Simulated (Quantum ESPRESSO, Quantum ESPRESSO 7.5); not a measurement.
**MgO(001), stepped through the number of layers**

Wanted: a table for MgO(001) against the number of layers, and what can be fitted to it.

Calculated with Quantum ESPRESSO 7.5; plane-wave DFT, PBE, GBRV ultrasoft pseudopotentials.

## 1. Set-up

It takes space group Fm-3m (No. 225, cubic). The conventional cell has a = 4.260 Å, b = 4.260 Å, c = 4.260 Å, α = 90.00°, β = 90.00°, γ = 90.00°. Nearest to Mg lie 6 O at 2.13 Å. Nearest to O lie 6 Mg at 2.13 Å. Farther neighbours and most contacts between anions are not listed.

Set-up: Free-standing symmetric slabs with 16 Å of vacuum in the starting cell; all atoms relax without a field to tight forces. A sawtooth field of 0.1 V/Å with dipole correction is then applied with the ions held (f1) and with the ions free (r1). Fixed occupations. The slabs take the lattice constants of the bulk relaxed by the same program.

Members 5, 6 and 7 took the same steps and show in the table alone.

## 2. Variable-cell relaxation of the reference

The bulk crystal is relaxed in cell and atoms; the members are built on its lattice constants.

Contents of ref.vc.in:

```
&control
  prefix = 'ref.vc'
  outdir = './out'
  pseudo_dir = './pseudo'
  nstep = 40
  forc_conv_thr = 0.0003
  calculation = 'vc-relax'
/
&system
  ibrav = 0
  nat = 4
  ntyp = 2
  ecutwfc = 50
  ecutrho = 250
  occupations = 'smearing'
  smearing = 'fd'
  degauss = 0.002
/
&electrons
  conv_thr = 1e-09
  mixing_beta = 0.4
  electron_maxstep = 120
/
&ions
/
&cell
  press_conv_thr = 0.3
/
ATOMIC_SPECIES
  Mg  24.3050  mg_pbe_v1.4.uspp.F.UPF
  O   15.9990  o_pbe_v1.2.uspp.F.UPF
CELL_PARAMETERS angstrom
  3.01227488785469 0.00000000000000 0.00000000000000
  0.00000000000000 3.01227488785469 0.00000000000000
  0.00000000000000 0.00000000000000 4.26000000000000
ATOMIC_POSITIONS crystal
  Mg  0.000000000000 0.000000000000 0.000000000000
  O   0.500000000000 0.500000000000 0.000000000000
  Mg  0.500000000000 0.500000000000 0.500000000000
  O   0.000000000000 0.000000000000 0.500000000000
K_POINTS automatic
  7 7 5 0 0 0
```

On the command line:

```console
> OMP_NUM_THREADS=1 mpirun -n 8 pw.x -nk 8 -in ref.vc.in > ref.vc.out
```

What it wrote:

```text
Program PWSCF v.7.5 starts
[citation notice left out]

     Parallel version (MPI & OpenMP), running on       8 processor cores
     Number of MPI processes:                 8
     Threads/MPI process:                     1

     MPI processes distributed on     1 nodes
[...]
Current dimensions of program PWSCF are:
     Max number of different atomic species (ntypx) = 10
     Max number of k-points (npk) =  40000
     Max angular momentum in pseudopotentials (lmaxx) =  4
     Found identity + ( -0.5000 -0.5000 -0.5000) symmetry
     This is a supercell, fractional translations are disabled
     Message from routine setup:
     using ibrav=0 with symmetry is DISCOURAGED, use correct ibrav instead

     K-points division:     npool     =       8
     Subspace diagonalization in iterative solution of the eigenvalue problem:
     a serial algorithm will be used

     G-vector sticks info
     --------------------
     sticks:   dense  smooth     PW     G-vecs:    dense   smooth      PW
     Sum         657     517    161                17401    12449    2101

     Using Slab Decomposition

     bravais-lattice index     =            0
     lattice parameter (alat)  =       5.6924  a.u.
     unit-cell volume          =     260.8527 (a.u.)^3
     number of atoms/cell      =            4
     number of atomic types    =            2
     number of electrons       =        32.00
     number of Kohn-Sham states=           20
     kinetic-energy cutoff     =      50.0000  Ry
     charge density cutoff     =     250.0000  Ry
     scf convergence threshold =      1.0E-09
     mixing beta               =       0.4000
     number of iterations used =            8  plain     mixing
     energy convergence thresh.=      1.0E-04
     force convergence thresh. =      3.0E-04
     press convergence thresh. =      3.0E-01
     Exchange-correlation= SLA  PW   PBE  PBE
                           (   1   4   3   4   0   0   0)
     nstep                     =           40

     celldm(1)=   5.692375  celldm(2)=   0.000000  celldm(3)=   0.000000
     celldm(4)=   0.000000  celldm(5)=   0.000000  celldm(6)=   0.000000

     crystal axes: (cart. coord. in units of alat)
               a(1) = (   1.000000   0.000000   0.000000 )
               a(2) = (   0.000000   1.000000   0.000000 )
               a(3) = (   0.000000   0.000000   1.414214 )

     reciprocal axes: (cart. coord. in units 2 pi/alat)
               b(1) = (  1.000000  0.000000  0.000000 )
               b(2) = (  0.000000  1.000000  0.000000 )
               b(3) = (  0.000000  0.000000  0.707107 )

     PseudoPot. # 1 for Mg read from file:
     ./pseudo/mg_pbe_v1.4.uspp.F.UPF
     Pseudo is Ultrasoft, Zval = 10.0
     Generated by new atomic code, or converted to UPF format
     Using radial grid of  821 points,  7 beta functions with:
                l(1) =   0
                l(2) =   0
                l(3) =   0
                l(4) =   1
                l(5) =   1
                l(6) =   2
                l(7) =   2
     Q(r) pseudized with  8 coefficients,  rinner =    1.200   1.200   1.200
                                                       1.200   1.200

     PseudoPot. # 2 for O  read from file:
     ./pseudo/o_pbe_v1.2.uspp.F.UPF
     Pseudo is Ultrasoft + core correction, Zval =  6.0
     Generated by new atomic code, or converted to UPF format
     Using radial grid of  737 points,  5 beta functions with:
                l(1) =   0
                l(2) =   0
                l(3) =   1
                l(4) =   1
                l(5) =   2
     Q(r) pseudized with  8 coefficients,  rinner =    0.900   0.900   0.900
                                                       0.900   0.900

     atomic species   valence    mass     pseudopotential
     Mg               10.00    24.30500     Mg( 1.00)
     O                 6.00    15.99900     O ( 1.00)

     16 Sym. Ops., with inversion, found

   Cartesian axes

     site n.     atom                  positions (alat units)
         1        Mg     tau(   1) = (   0.0000000   0.0000000   0.0000000  )
         2        O      tau(   2) = (   0.5000000   0.5000000   0.0000000  )
         3        Mg     tau(   3) = (   0.5000000   0.5000000   0.7071068  )
         4        O      tau(   4) = (   0.0000000   0.0000000   0.7071068  )

     number of k points=    30  Fermi-Dirac smearing, width (Ry)=  0.0020
                       cart. coord. in units 2pi/alat
        k(    1) = (   0.0000000   0.0000000   0.0000000), wk =   0.0081633
        k(    2) = (   0.0000000   0.0000000   0.1414214), wk =   0.0163265
        k(    3) = (   0.0000000   0.0000000   0.2828427), wk =   0.0163265
        k(    4) = (   0.0000000   0.1428571   0.0000000), wk =   0.0326531
        k(    5) = (   0.0000000   0.1428571   0.1414214), wk =   0.0653061
        k(    6) = (   0.0000000   0.1428571   0.2828427), wk =   0.0653061
        k(    7) = (   0.0000000   0.2857143   0.0000000), wk =   0.0326531
        k(    8) = (   0.0000000   0.2857143   0.1414214), wk =   0.0653061
        k(    9) = (   0.0000000   0.2857143   0.2828427), wk =   0.0653061
        k(   10) = (   0.0000000   0.4285714   0.0000000), wk =   0.0326531
[...]
k(   30) = (   0.4285714   0.4285714   0.2828427), wk =   0.0653061

     Dense  grid:    17401 G-vectors     FFT dimensions: (  30,  30,  45)

     Smooth grid:    12449 G-vectors     FFT dimensions: (  25,  25,  40)

     Estimated max dynamical RAM per process >      28.60 MB

     Estimated total dynamical RAM >     199.02 MB

     Check: negative core charge=   -0.000004

     Initial potential from superposition of free atoms

     starting charge      31.3995, renormalised to      32.0000
     Starting wfcs are   18 randomized atomic wfcs +    2 random wfcs

     total cpu time spent up to now is        0.8 secs

     per-process dynamical memory:    26.5 Mb

     Self-consistent Calculation

     iteration #  1     ecut=    50.00 Ry     beta= 0.40
     Davidson diagonalization with overlap
     ethr =  1.00E-02,  avg # of iterations =  4.3

     total cpu time spent up to now is        1.0 secs

     total energy              =    -315.59630597 Ry
     estimated scf accuracy    <       0.76006766 Ry

     iteration #  2     ecut=    50.00 Ry     beta= 0.40
[...]
total energy              =    -315.74824499 Ry
     estimated scf accuracy    <       0.05584600 Ry

     iteration #  3     ecut=    50.00 Ry     beta= 0.40
[...]
scf convergence threshold =      1.0E-11
     mixing beta               =       0.4000
     number of iterations used =            8  plain     mixing
     press convergence thresh. =      3.0E-01
     Exchange-correlation= SLA  PW   PBE  PBE
                           (   1   4   3   4   0   0   0)

     celldm(1)=   5.692375  celldm(2)=   0.000000  celldm(3)=   0.000000
     celldm(4)=   0.000000  celldm(5)=   0.000000  celldm(6)=   0.000000

     crystal axes: (cart. coord. in units of alat)
               a(1) = (   0.998365   0.000000   0.000000 )
               a(2) = (   0.000000   0.998365   0.000000 )
               a(3) = (   0.000000   0.000000   1.411895 )

     reciprocal axes: (cart. coord. in units 2 pi/alat)
               b(1) = (  1.001638  0.000000  0.000000 )
               b(2) = (  0.000000  1.001638  0.000000 )
               b(3) = (  0.000000  0.000000  0.708268 )

     PseudoPot. # 1 for Mg read from file:
     ./pseudo/mg_pbe_v1.4.uspp.F.UPF
     Pseudo is Ultrasoft, Zval = 10.0
     Generated by new atomic code, or converted to UPF format
     Using radial grid of  821 points,  7 beta functions with:
                l(1) =   0
                l(2) =   0
                l(3) =   0
                l(4) =   1
                l(5) =   1
                l(6) =   2
                l(7) =   2
     Q(r) pseudized with  8 coefficients,  rinner =    1.200   1.200   1.200
                                                       1.200   1.200

     PseudoPot. # 2 for O  read from file:
     ./pseudo/o_pbe_v1.2.uspp.F.UPF
     Pseudo is Ultrasoft + core correction, Zval =  6.0
     Generated by new atomic code, or converted to UPF format
     Using radial grid of  737 points,  5 beta functions with:
                l(1) =   0
                l(2) =   0
                l(3) =   1
                l(4) =   1
                l(5) =   2
     Q(r) pseudized with  8 coefficients,  rinner =    0.900   0.900   0.900
                                                       0.900   0.900

     atomic species   valence    mass     pseudopotential
     Mg               10.00    24.30500     Mg( 1.00)
     O                 6.00    15.99900     O ( 1.00)

     16 Sym. Ops., with inversion, found

   Cartesian axes

     site n.     atom                  positions (alat units)
         1        Mg     tau(   1) = (   0.0000000   0.0000000   0.0000000  )
         2        O      tau(   2) = (   0.4991823   0.4991823   0.0000000  )
         3        Mg     tau(   3) = (   0.4991823   0.4991823   0.7059474  )
         4        O      tau(   4) = (   0.0000000   0.0000000   0.7059474  )

     number of k points=    30  Fermi-Dirac smearing, width (Ry)=  0.0020
                       cart. coord. in units 2pi/alat
        k(    1) = (   0.0000000   0.0000000   0.0000000), wk =   0.0081633
        k(    2) = (   0.0000000   0.0000000   0.1416536), wk =   0.0163265
        k(    3) = (   0.0000000   0.0000000   0.2833072), wk =   0.0163265
        k(    4) = (   0.0000000   0.1430912   0.0000000), wk =   0.0326531
        k(    5) = (   0.0000000   0.1430912   0.1416536), wk =   0.0653061
        k(    6) = (   0.0000000   0.1430912   0.2833072), wk =   0.0653061
        k(    7) = (   0.0000000   0.2861823   0.0000000), wk =   0.0326531
        k(    8) = (   0.0000000   0.2861823   0.1416536), wk =   0.0653061
        k(    9) = (   0.0000000   0.2861823   0.2833072), wk =   0.0653061
        k(   10) = (   0.0000000   0.4292735   0.0000000), wk =   0.0326531
[...]
k(   30) = (   0.4292735   0.4292735   0.2833072), wk =   0.0653061

     Dense  grid:    17337 G-vectors     FFT dimensions: (  30,  30,  45)

     Smooth grid:    12401 G-vectors     FFT dimensions: (  25,  25,  40)

     Estimated max dynamical RAM per process >      28.79 MB

     Estimated total dynamical RAM >     200.67 MB

     Check: negative core charge=   -0.000004

     Initial potential from superposition of free atoms

     starting charge      31.3995, renormalised to      32.0000
     Starting wfcs are   18 randomized atomic wfcs +    2 random wfcs

     total cpu time spent up to now is        5.4 secs

     per-process dynamical memory:    29.1 Mb

     Self-consistent Calculation

     iteration #  1     ecut=    50.00 Ry     beta= 0.40
     Davidson diagonalization with overlap
     ethr =  1.00E-06,  avg # of iterations = 10.7

     total cpu time spent up to now is        5.8 secs

     total energy              =    -315.60136789 Ry
     estimated scf accuracy    <       0.75307898 Ry

[...]
iteration # 11     ecut=    50.00 Ry     beta= 0.40
[...]
End of self-consistent calculation

          k = 0.0000 0.0000 0.0000 (  1523 PWs)   bands (ev):

   -64.9397 -64.9298 -31.7507 -31.7116 -31.7116 -31.6858 -31.6858 -31.6858
    -9.5927  -8.1328   3.5386   6.1767   6.1767   7.4780   7.4780   7.4780
    11.9682  16.5906  17.1744  20.2888

          k = 0.0000 0.0000 0.1417 (  1546 PWs)   bands (ev):

   -64.9388 -64.9307 -31.7452 -31.7091 -31.7091 -31.6928 -31.6883 -31.6883
    -9.4560  -8.2735   3.7533   6.2827   6.2827   6.7680   7.3311   7.3311
    12.7977  16.9132  17.0306  20.4325

          k = 0.0000 0.0000 0.2833 (  1566 PWs)   bands (ev):

   -64.9363 -64.9332 -31.7301 -31.7100 -31.7026 -31.7026 -31.6947 -31.6947
    -9.0945  -8.6421   4.4156   5.4973   6.5754   6.5754   6.9732   6.9732
    14.4355  16.0576  17.8762  19.4564

          k = 0.0000 0.1431 0.0000 (  1539 PWs)   bands (ev):

   -64.9388 -64.9298 -31.7468 -31.7179 -31.7093 -31.6949 -31.6884 -31.6862
    -9.4530  -8.1147   3.7297   5.6235   6.2450   6.6813   7.3170   7.4213
    12.7943  17.0079  17.8596  20.0978

          k = 0.0000 0.1431 0.1417 (  1552 PWs)   bands (ev):

   -64.9379 -64.9306 -31.7443 -31.7133 -31.7071 -31.7043 -31.6884 -31.6875
    -9.3241  -8.2389   3.8283   5.8413   6.0457   6.3422   7.2906   7.3252
    13.3660  17.0993  17.7782  20.2960

          k = 0.0000 0.1431 0.2833 (  1564 PWs)   bands (ev):

   -64.9357 -64.9329 -31.7354 -31.7205 -31.7029 -31.7013 -31.6942 -31.6926
    -8.9860  -8.5700   4.2349   5.0323   6.3625   6.6095   6.9488   6.9699
    14.7149  16.2407  18.2810  19.4649

[...]
the Fermi energy is     9.9651 ev

!    total energy              =    -315.74789580 Ry
     estimated scf accuracy    <          3.9E-12 Ry
     smearing contrib. (-TS)   =       0.00000000 Ry
     internal energy E=F+TS    =    -315.74789580 Ry

     The total energy is F=E-TS. E is the sum of the following terms:
     one-electron contribution =    -176.65328327 Ry
     hartree contribution      =      97.53780469 Ry
     xc contribution           =     -48.92459052 Ry
     ewald contribution        =    -187.70782671 Ry

     convergence has been achieved in  11 iterations

     Forces acting on atoms (cartesian axes, Ry/au):

     atom    1 type  1   force =     0.00000000    0.00000000    0.00000000
     atom    2 type  2   force =     0.00000000    0.00000000    0.00000000
     atom    3 type  1   force =     0.00000000    0.00000000    0.00000000
     atom    4 type  2   force =     0.00000000    0.00000000    0.00000000

     Total force =     0.000000     Total SCF correction =     0.000000

     Computing stress (Cartesian axis) and pressure

          total   stress  (Ry/bohr**3)                   (kbar)     P=        0.10
   0.00000071   0.00000000   0.00000000            0.10        0.00        0.00
   0.00000000   0.00000071   0.00000000            0.00        0.10        0.00
   0.00000000   0.00000000   0.00000067            0.00        0.00        0.10

[...]
=------------------------------------------------------------------------------=
   JOB DONE.
=------------------------------------------------------------------------------=
```

Wall time 8.5 s (8 MPI ranks of Arm Neoverse V1, shared host); peak memory 0.53 GiB; 68 s of CPU time.

The steps of the relaxation:

| step | energy less that of the first step (eV) | largest force (eV/Å) | volume (Å³) |
| --- | --- | --- | --- |
| 1 | 0.0000 | 0.0000 | 38.65 |
| 2 | -0.0004 | 0.0000 | 38.51 |
| 3 | -0.0004 | 0.0000 | 38.46 |
| 4 | -0.0001 | 0.0000 | 38.46 |

| conventional cell, symmetrised | before | after | change |
| --- | --- | --- | --- |
| a (Å) | 4.260 | 4.253 | -0.2 % |
| b (Å) | 4.260 | 4.253 | -0.2 % |
| c (Å) | 4.260 | 4.253 | -0.2 % |
| volume (Å³/atom) | 9.66 | 9.62 | -0.5 % |

Final coordinates:

```cif
data_structure
_symmetry_space_group_name_H-M 'P 1'
_symmetry_Int_Tables_number 1
_cell_length_a 3.0073
_cell_length_b 3.0073
_cell_length_c 4.2530
_cell_angle_alpha 90.000
_cell_angle_beta 90.000
_cell_angle_gamma 90.000
_cell_volume 38.46
loop_
_atom_site_label
_atom_site_type_symbol
_atom_site_fract_x
_atom_site_fract_y
_atom_site_fract_z
_atom_site_occupancy
Mg1 Mg 0.00000 0.00000 0.00000 1
O2 O 0.50000 0.50000 0.00000 1
Mg3 Mg 0.50000 0.50000 0.50000 1
O4 O 0.00000 0.00000 0.50000 1
```

 The last row is no step: it is a fresh SCF in the final cell with a new plane-wave basis, +0 meV from the row before.

This step gave:

```
free energy  : -4295.9690 eV
Fermi energy : 9.965 eV
```

(Continued in part 2 of 11.)

[Logs are printed without paths, hosts, clocks, repeated set-up lines and the standing remarks that a program may print on its own settings, such as how far it seeks lower states.]

[Hosts, paths, dates, database ids (printed as entryN), source tags and the programs' standing remarks are cut or masked in the printed files.]

[Maps of the electrostatic potential energy from the unnamed code leave out the sawtooth potential of an applied field or a dipole correction, so their vacuum need not be flat; planar profiles and work functions include it.]
